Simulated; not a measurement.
# Calculated with an electronic-structure code: NbPS, molecular dynamics

The command:

```bash
dft run input.yaml --threads 2 --pin off --max-ram 2560MiB --backend cpu --events-out ev --progress --plain --runs-dir out
```

input.yaml:

```yaml
crystal:
  lattice:
    - [-0.019989, 0.023286, 4.805972]
    - [3.498907, 0.012978, -0.014545]
    - [1.781871, 6.063448, -2.380984]
  atoms:
    - { symbol: Nb, position: [0.64458, 0.902235, 0.251515] }
    - { symbol: Nb, position: [0.348815, 0.116404, 0.746784] }
    - { symbol: P, position: [0.236212, 0.496547, 0.001308] }
    - { symbol: P, position: [0.765597, 0.489404, 0.00205] }
    - { symbol: S, position: [0.211811, 0.788462, 0.420094] }
    - { symbol: S, position: [0.768748, 0.243807, 0.575667] }
kpoints:
  mp_grid: { grid: [3, 4, 3] }
magnetization:
  spin_polarized: "yes please"
scf:
  occupations: { method: gaussian, width: 0.1 }
  max_iter: 80
hamiltonian:
  pseudopotentials: { kind: paw }
  xc: pbe
basis:
  ecutwfc: 420
md:
  timestep: 1.0
  n_steps: 8
  ensemble: npt_langevin
  temperature: 900.0
  initial_velocities: maxwell_boltzmann
  seed: 577705
  pressure: 0.0
```

Origin of the cell: a strained cell with displaced atoms, so it need not be a known compound.

Output (shortened):

```
Error: YAML parse error: error: line 16 column 19: invalid boolean (strict mode expects true/false)
  --> <input>:16:19
   |
14 |   mp_grid: { grid: [3, 4, 3] }
15 | magnetization:
16 |   spin_polarized: "yes please"
   |                   ^ invalid boolean (strict mode expects true/false)
17 | scf:
18 |   occupations: { method: gaussian, width: 0.1 }
   |
```

The program refused the input.

The input was spoiled on purpose: a value of the wrong type.

The run behind this (6 atoms in its input) lasted 0.01 s of wall time on 2 threads of AMD EPYC 9R45 (Zen 5). The host was shared, and the program was a development build.
